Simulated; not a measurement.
An input:

```yaml
crystal:
  lattice:
    - [14.0, 0.0, 0.0]
    - [0.0, 14.4, 0.0]
    - [0.0, 0.0, 14.8]
  atoms:
    - { symbol: Os, position: [0.5, 0.5, 0.5], spin: 4.0 }
  symmetry: { detect: false, time_reversal: true }
hamiltonian:
  xc: rpbe
  pseudopotentials:
    kind: paw
    paw:
      Os: "pseudopotentials/Os.paw"
basis:
  ecutwfc: 420
  fft_grid_basis: typed
kpoints:
  mp_grid: { grid: [1, 1, 1], shift: [0, 0, 0] }
magnetization:
  spin_polarized: true
scf:
  occupations: { method: fermi_dirac, width: 0.01 }
```

Terminal output

```
Engine: dft, aarch64-unknown-linux-gnu
Pseudopotentials: kind: paw
Pseudopotential: Os, paw, valence charge 16, recommended cutoff 420 eV (normal) 
Functional definition: RPBE
  parameter kappa = 0.804
  parameter beta = 0.06672455060314922
  exchange = rpbe_x(kappa = kappa, mu = beta*pi^2/3)
  correlation = pbe_c(beta = beta)
Crystal: 1 atoms, lattice volume = 2983.680 Å³
Basis set: ecut = 420 eV, 58327 PW (Γ)
Bands: 14, of which v1, the nominal top of the filled ones, is band 8 counted from 1 (7 counted from 0)
Symmetry: 1 space group operations
k-points: 1
Non-local potential: Os, projectors of the file, l = 0: 3, l = 1: 2, l = 2: 2, l = 3: 1
PAW form: soft (Blöchl's): semilocal exchange-correlation on the pseudo side does not see the compensation charge
PAW frozen core: Os, regenerated for the run's functional, and the local potential with it (the file was generated under x = pbe(κ = 0.804, μ = 0.2195149727645171), c = pbe(β = 0.06672455060314922))
PAW one-centre angular grid: Os, 590 points (default); XC on 64 Gauss nodes
Initial density: superposition of atomic densities (neutral atoms: chi_scale 0, normalization atom)
Starting moments: Σ|m| = 4 μB on 1 of 1 site
Initial wavefunctions: pseudopotential atomic-orbital guess
Functional: x = rpbe, c = pbe(β = 0.06672455060314922)
iter 1 solved again at ethr=6.31e-5 eV; its pass at ethr=3.10e-3 eV (dr2=1.01e-2 eV) is discarded
SCF iter   1: F=—  HF=-11389.825691 eV  |F-HF|=—  |Δ(HF+E_count)|=         —  Δρ=7.26e-4 (↑7.26e-4 ↓4.39e-4)  dr2=1.11e-2  dr2_m=8.05e-3  M=4.000 μB ∫|m|=4.036 μB  β_m=0.30  ethr=6.31e-5  ⟨swp⟩=3.0  Hψ=251  notcnv=0
Mixer restart at iter 1: flushing history
spin=Collinear: Resta preconditioning applied to the charge; magnetization (m = ρ↑ − ρ↓) channel mixes plain (no charge-response kernel on spin).
SCF iter   2: F=—  HF=-11389.870525 eV  |F-HF|=—  |Δ(HF+E_count)|=         —  Δρ=3.65e-3 (↑4.69e-4 ↓3.65e-3)  dr2=9.68e-2  dr2_m=9.42e-2  M=4.000 μB ∫|m|=4.040 μB  β_m=0.30  ethr=6.31e-5  ⟨swp⟩=3.0  Hψ=54  notcnv=0
Mixer restart at iter 2: flushing history
SCF iter   3: F=—  HF=-11390.155559 eV  |F-HF|=—  |Δ(HF+E_count)|=         —  Δρ=2.61e-3 (↑3.32e-4 ↓2.61e-3)  dr2=4.76e-2  dr2_m=5.09e-2  M=4.000 μB ∫|m|=4.041 μB  β_m=1.00  ethr=6.31e-5  ⟨swp⟩=2.5  Hψ=57  notcnv=0
SCF iter   4: F=—  HF=-11390.017319 eV  |F-HF|=—  |Δ(HF+E_count)|=   1.38e-1  Δρ=1.77e-4 (↑1.77e-4 ↓1.42e-4)  dr2=3.18e-4  dr2_m=6.12e-4  M=4.000 μB ∫|m|=4.046 μB  β_m=0.30  ethr=3.13e-4  ⟨swp⟩=2.5  Hψ=56  notcnv=0
...
SCF iter   9: F=—  HF=-11390.072939 eV  |F-HF|=—  |Δ(HF+E_count)|=   8.03e-4  Δρ=8.32e-5 (↑6.54e-6 ↓8.32e-5)  dr2=1.42e-4  dr2_m=4.83e-5  M=4.000 μB ∫|m|=4.042 μB  β_m=0.80  ethr=1.26e-6  ⟨swp⟩=3.5  Hψ=76  notcnv=0
SCF iter  10: F=—  HF=-11390.072837 eV  |F-HF|=—  |Δ(HF+E_count)|=   1.02e-4  Δρ=9.88e-5 (↑3.56e-6 ↓9.88e-5)  dr2=1.69e-4  dr2_m=6.84e-5  M=4.000 μB ∫|m|=4.043 μB  β_m=0.90  ethr=8.85e-7  ⟨swp⟩=2.5  Hψ=63  notcnv=0
SCF iter  11: F=—  HF=-11390.072943 eV  |F-HF|=—  |Δ(HF+E_count)|=   1.06e-4  Δρ=8.91e-5 (↑3.56e-6 ↓8.91e-5)  dr2=1.24e-4  dr2_m=5.54e-5  M=4.000 μB ∫|m|=4.042 μB  β_m=0.95  ethr=8.85e-7  ⟨swp⟩=2.0  Hψ=43  notcnv=0
SCF iter  12: F=—  HF=-11390.073159 eV  |F-HF|=—  |Δ(HF+E_count)|=   2.16e-4  Δρ=1.13e-5 (↑2.89e-6 ↓1.13e-5)  dr2=4.78e-6  dr2_m=8.50e-7  M=4.000 μB ∫|m|=4.042 μB  β_m=0.79  ethr=7.76e-7  ⟨swp⟩=3.0  Hψ=64  notcnv=0
SCF iter  13: F=—  HF=-11390.073161 eV  |F-HF|=—  |Δ(HF+E_count)|=   2.24e-6  Δρ=3.56e-6 (↑1.97e-6 ↓3.56e-6)  dr2=1.27e-6  dr2_m=8.88e-8  M=4.000 μB ∫|m|=4.042 μB  β_m=0.61  ethr=2.99e-8  ⟨swp⟩=2.5  Hψ=45  notcnv=0
SCF iter  14: F=—  HF=-11390.073161 eV  |F-HF|=—  |Δ(HF+E_count)|=   1.54e-7  Δρ=2.15e-6 (↑4.61e-7 ↓2.15e-6)  dr2=1.22e-7  dr2_m=3.83e-8  M=4.000 μB ∫|m|=4.042 μB  β_m=0.81  ethr=7.96e-9  ⟨swp⟩=2.0  Hψ=41  notcnv=0
SCF iter  15: F=—  HF=-11390.073161 eV  |F-HF|=—  |Δ(HF+E_count)|=   1.06e-7  Δρ=2.30e-6 (↑3.11e-7 ↓2.30e-6)  dr2=1.48e-7  dr2_m=3.71e-8  M=4.000 μB ∫|m|=4.042 μB  β_m=0.90  ethr=7.60e-10  ⟨swp⟩=2.5  Hψ=45  notcnv=0
SCF iter  16: F=—  HF=-11390.073161 eV  |F-HF|=—  |Δ(HF+E_count)|=   3.18e-8  Δρ=2.05e-6 (↑2.53e-7 ↓2.05e-6)  dr2=1.30e-7  dr2_m=3.18e-8  M=4.000 μB ∫|m|=4.042 μB  β_m=0.95  ethr=7.60e-10  ⟨swp⟩=2.5  Hψ=46  notcnv=0
SCF iter  17: F=—  HF=-11390.073161 eV  |F-HF|=—  |Δ(HF+E_count)|=   1.45e-7  Δρ=1.21e-6 (↑6.49e-7 ↓1.21e-6)  dr2=5.55e-8  dr2_m=1.15e-8  M=4.000 μB ∫|m|=4.042 μB  β_m=0.79  ethr=6.25e-10  ⟨swp⟩=3.0  Hψ=102  notcnv=0
SCF iter  18: F=-11390.073161 eV  HF=-11390.073161 eV  |F-HF|=1.04e-8  |Δ(HF+E_count)|=   5.95e-8  Δρ=1.13e-6 (↑3.47e-7 ↓1.13e-6)  dr2=5.09e-8  dr2_m=1.01e-8  M=4.000 μB ∫|m|=4.042 μB  ethr=3.47e-10  ⟨swp⟩=5.0  Hψ=110  notcnv=0
SCF 2 converged in 18 iterations: F = -11390.073161 eV  dr2 = 5.09e-8
iteration 18: the least curvature of the free energy that was read at this close is 0.002 (0.097 in the run's own bands): near zero (its residual is 0.005), and the free energy falls along no way that was tried (none was if the reading's last walks met no value under 0.05)
The result is that of the SCF that stage 1 started: 0.055 eV lower in free energy than the state whose close was followed first; 15 iterations were spent on what was left
SCF converged after 18 iterations
Magnetization: 4.0000 μB (10.0000 up, 6.0000 down)
Absolute magnetization: 4.0424 μB (∫|ρ↑−ρ↓|, with the PAW one-centre terms)
Spin contamination: 0.0116 ħ² per cell (⟨S²⟩ above its minimum at these occupations)
Per-site moments (μB) at R_I (Å): [(4.000028497903338, 5.775)]
Free energy (F): -11390.073161 eV
Harris-Foulkes:  -11390.073161 eV  (|F-HF|=1.04e-8)
Internal energy: -11390.073161 eV  (E = F + TS)
E sigma→0 (E₀):  -11390.073161 eV
Entropy (-TS):   -0.000001 eV (-0.001 meV/atom)
Fermi energy:    -4.646085 eV
--- Per-component energies (eV) ---
  E_band       = -531.908663
  E_kinetic    = 555.107818
  E_local      = -3989.080881  (includes V_loc(G=0)·N_el)
  E_nonlocal   = -0.045306
  E_hartree    = 1692.587463
  E_xc         = -260.606545
  E_vxc        = -274.344870  (∫ρ·V_xc dr)
  E_paw        = -9025.038244  (= ΣΔE_a)
  E_vpaw       = -208.723243  (= ΣTr[D̂ρ^β])
  E_aug_tail   = -0.000065  (compensation charges beyond the density's cutoff)
  E_ewald      = -362.973644
  E_core_change = -0.023758  (= ΣΔE_core)
  E_smearing   = -0.000001  (= −TS)
  E_closure    = -0.000000  (closes the sum)
  Σ components = -11390.073161   (vs F -11390.073161, Δ=0.00e0)
--- Band table (eV) ---
  k-point 0 ↑: bands = ["-91.4981", "-51.6197", "-50.8946", "-50.8943", "-7.0359", "-7.0357", "-6.9895", "-6.9688", "-6.3831", "-6.2702", "-1.2828", "-1.2814", "-1.2682", "-0.0581"]
  k-point 0 ↓: bands = ["-89.8160", "-49.1006", "-48.8266", "-48.8265", "-4.9721", "-4.7769", "-4.5153", "-4.2566", "-4.2564", "-3.5983", "-0.8933", "-0.7321", "-0.7275", "-0.0657"]
```

Launched by

```sh
dft run input.yaml --threads 4 --pin off --max-ram 8192MiB --backend cpu --events-out ev --progress --plain --runs-dir out
```

On 4 threads of Arm Neoverse V1 (shared host) this took about 27 s of wall time and 100 s of CPU time, with 1.6 GiB at the peak.
